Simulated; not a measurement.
This guess for Be3Se4 is about to be relaxed.

```
CELL_PARAMETERS angstrom
5.04000 0.00000 0.00000
0.00000 5.04000 0.00000
0.00000 0.00000 5.04000
ATOMIC_POSITIONS crystal
Be 0.50000 0.00000 0.50000
Be 0.00000 0.50000 0.50000
Be 0.50000 0.50000 0.00000
Se 0.74000 0.74000 0.26000
Se 0.26000 0.26000 0.26000
Se 0.74000 0.26000 0.74000
Se 0.26000 0.74000 0.74000
```

Method: DFT PBE, scalar-relativistic, plane waves, PAW. Cutoff 420 eV, Gaussian smearing, Γ-centred meshes. Cell and atoms relax first on a coarse mesh, the cell is then made exact in the group found at 0.06 to 0.08 Å, and last on a converged mesh; the steps can't lower the symmetry of their start. No spin polarisation.

A guess keeps its type if space group and coordination stay and the shape of the cell changes little (axis ratios within about 15 %, angles within 6°); the volume may change.

**Question.** Does this structure survive the relaxation?

**Answer.** It keeps its type. The symmetry stays P-43m (No. 215). The volume per atom grows by 4.5 %, from 18.3 to 19.1 Å³. The shortest distance goes from 2.15 Å (Be–Se) to 2.22 Å (Be–Se). Counting neighbours within 15 % of an atom's shortest distance, the start has Be 4, Se 3 and the end Be 4, Se 3.

The last run used a 6×6×6 mesh for its 7-atom cell and Gaussian smearing of 0.10 eV. A structure relaxed within its symmetry needn't be a true minimum. Another cell of the same search, in Pmn2_1, lies 68 meV/atom lower, so this cell isn't the stable form at this level.

Cost: 3 of the runs behind this (PBE cell relaxation; inputs of 7 to 14 atoms) took 4.7 to 96 s of wall time each, on one thread of Intel Xeon 6975P-C (Granite Rapids). Launch command: `dft run input.yaml --threads 1 --pin off --max-ram 2560MiB --backend cpu --events-out ev --progress --plain --runs-dir out`. The hosts were shared, so the times are rough. The program was a development build.
